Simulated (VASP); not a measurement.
# Zr, density of states: which settings are enough?

Zr, P6_3/mmc (no. 194), 2 atoms in the cell. RevPBE; PAW potentials Zr_sv (PBE set). VASP 6.6.1.

Wanted: density of states by 0.5 eV bins within 8 %; centre of the states within 12 eV below the valence top within 0.03 eV; states at the Fermi level within 8 %.

What the run is for: density of states.

Caution: the series after EDIFF ran at its loose choice, so their scatter is partly unfinished convergence.

Centre of the states within 12 eV below the valence top: counted from the Fermi level.

POSCAR:
```
Zr
1.0
    3.2320000000      0.0000000000      0.0000000000
   -1.6160000000      2.7989941050      0.0000000000
    0.0000000000      0.0000000000      5.1470000000
Zr
2
Direct
    0.6666666667      0.3333333333      0.7500000000
    0.3333333333      0.6666666667      0.2500000000
```

The series start from Plane-wave cutoff (eV): 260; k-point mesh: 13 × 13 × 7; Energy points (NEDOS): 2001; Occupations for the DOS: ISMEAR=-5; Electronic threshold (eV): 1e-6; Precision mode (PREC): Accurate. Each series keeps the choices made before it, and each single choice may use up half of a tolerance. Times cover all steps of a run.

## Plane-wave cutoff (eV)

| Plane-wave cutoff (eV) | Density of states by 0.5 eV bins, largest deviation against the largest value | Centre of the states within 12 eV below the valence top (eV) | States at the Fermi level (states/eV/atom) |
|---|---|---|---|
| 180 | 2.8 % | -1.789 | 0.9588 |
| 230 | 1.5 % | -1.798 | 0.937 |
| 260 | 1.5 % | -1.797 | 0.937 |
| 300 | 1.1 % | -1.800 | 0.9372 |
| 370 | 0.28 % | -1.806 | 0.9388 |
| 460 (reference) | 0 % | -1.808 | 0.939 |

Chosen: 230, the loosest value from which every tighter one stays within half of the tolerance.

## k-point mesh

| k-point mesh | Density of states by 0.5 eV bins, largest deviation against the largest value | Centre of the states within 12 eV below the valence top (eV) | States at the Fermi level (states/eV/atom) |
|---|---|---|---|
| 5 × 5 × 3 | 21 % | -1.737 | 0.7827 |
| 7 × 7 × 4 | 14 % | -1.855 | 1.057 |
| 9 × 9 × 5 | 6.2 % | -1.807 | 0.8042 |
| 11 × 11 × 6 | 4.5 % | -1.804 | 0.9059 |
| 13 × 13 × 7 | 3.4 % | -1.798 | 0.937 |
| 15 × 15 × 9 | 1.9 % | -1.796 | 0.8315 |
| 19 × 19 × 11 | 1.3 % | -1.790 | 0.8937 |
| 23 × 23 × 13 (reference) | 0 % | -1.785 | 0.9162 |

Chosen: 19 × 19 × 11.

## Energy points (NEDOS)

| Energy points (NEDOS) | Density of states by 0.5 eV bins, largest deviation against the largest value | Centre of the states within 12 eV below the valence top (eV) | States at the Fermi level (states/eV/atom) | Time (s) |
|---|---|---|---|---|
| 301 | 3.8 % | -1.780 | 0.9481 | 45 |
| 501 | 2.8 % | -1.791 | 0.971 | 44 |
| 1001 | 0.94 % | -1.793 | 0.9024 | 44 |
| 2001 | 0.25 % | -1.790 | 0.8937 | 46 |
| 4001 (reference) | 0 % | -1.790 | 0.9071 | 46 |

Chosen: 1001.

## Occupations for the DOS

| Occupations for the DOS | Density of states by 0.5 eV bins, largest deviation against the largest value | Centre of the states within 12 eV below the valence top (eV) | States at the Fermi level (states/eV/atom) |
|---|---|---|---|
| ISMEAR=-5 | 0 % | -1.793 | 0.9024 |
| ISMEAR=-4 | 0 % | -1.793 | 0.9024 |
| ISMEAR=0 SIGMA=0.05 | 3.2 % | -1.781 | 0.9489 |
| ISMEAR=0 SIGMA=0.1 | 6.4 % | -1.776 | 0.9405 |
| ISMEAR=-15 SIGMA=0.025 | 0.39 % | -1.789 | 0.9024 |
| ISMEAR=1 SIGMA=0.1 | 2.9 % | -1.783 | 0.92 |

Chosen: ISMEAR=1 SIGMA=0.1; it ran faster than the first row here, though the host's load varied.

## Electronic threshold (eV)

| Electronic threshold (eV) | Density of states by 0.5 eV bins, largest deviation against the largest value | Centre of the states within 12 eV below the valence top (eV) | States at the Fermi level (states/eV/atom) |
|---|---|---|---|
| 0.001 | 0.021 % | -1.784 | 0.9112 |
| 0.0001 | 0.0052 % | -1.783 | 0.9222 |
| 1e-5 | 0.0052 % | -1.783 | 0.92 |
| 1e-6 (reference) | 0 % | -1.783 | 0.92 |

Chosen: 0.001.

## Precision mode (PREC)

| Precision mode (PREC) | Density of states by 0.5 eV bins, largest deviation against the largest value | Centre of the states within 12 eV below the valence top (eV) | States at the Fermi level (states/eV/atom) |
|---|---|---|---|
| Normal | 0.031 % | -1.784 | 0.9117 |
| Accurate (reference) | 0 % | -1.784 | 0.9112 |

Chosen: Normal.

## All choices together

| Input | Density of states by 0.5 eV bins, largest deviation against the largest value | Centre of the states within 12 eV below the valence top (eV) | States at the Fermi level (states/eV/atom) |
|---|---|---|---|
| the program's defaults in the DOS step but for cutoff and precision (naive) | 43 % | -1.690 | 1.205 |
| chosen settings | 2.2 % | -1.784 | 0.9117 |
| reference settings throughout | 0 % | -1.795 | 0.913 |

The tolerance is met.

## The input

INCAR.step1:
```
SYSTEM = Zr
GGA      = RE             ! functional
ISMEAR   = 1              ! smearing method
SIGMA    = 0.1            ! smearing width, eV
LWAVE    = .FALSE.        ! write WAVECAR
LCHARG   = .TRUE.         ! write CHGCAR
NBANDS   = 28             ! bands
PREC     = Normal         ! precision mode
LASPH    = .TRUE.         ! aspherical terms in the spheres
LREAL    = .FALSE.        ! projectors in reciprocal space
ALGO     = Normal         ! electronic algorithm
EDIFF    = 0.001          ! SCF threshold, eV
NELM     = 120            ! most SCF steps
GGA_COMPAT= .FALSE.      
ENCUT    = 230            ! plane-wave cutoff, eV
LMAXMIX  = 4              ! l up to which the mixer works
```

INCAR.step2, as INCAR.step1 but for:
```
- LCHARG = .TRUE.
+ LCHARG = .FALSE.
+ NEDOS = 1001
+ LORBIT = 11
+ EMIN = -4.9086
+ EMAX = 17.0914
+ ICHARG = 11
```

KPOINTS.step1:
```
k-points
0
Gamma
  11 11 6
```

KPOINTS.step2:
```
Automatic mesh
0
Gamma
  19 19 11
  0 0 0
```

Commands (each step's output is kept before the next begins):
```
cat potpaw_PBE.64/Zr_sv/POTCAR > POTCAR
cp INCAR.step1 INCAR
cp KPOINTS.step1 KPOINTS
mpirun -np 1 vasp_std > vasp.out
cp INCAR.step2 INCAR
cp KPOINTS.step2 KPOINTS
mpirun -np 1 vasp_std > vasp.out
```

The chosen input took VASP 6.6.1 28 s on 1 core (Intel Xeon Platinum 8375C @ 2.90GHz (Ice Lake)), a shared host.

## An input that fails: broad smearing (SIGMA = 0.5)

It runs to its end, but against the unchanged starting input it is off by 32 % in the density of states by 0.5 eV bins, 0.097 eV in the centre of the states within 12 eV below the valence top, 24 % in the states at the Fermi level.

Changes against the starting input:
```
(step 2)
- ISMEAR = -5
- NELM = 120
- NEDOS = 2001
+ ISMEAR = 0
+ NELM = 52
+ NEDOS = 301
+ SIGMA = 0.5
```
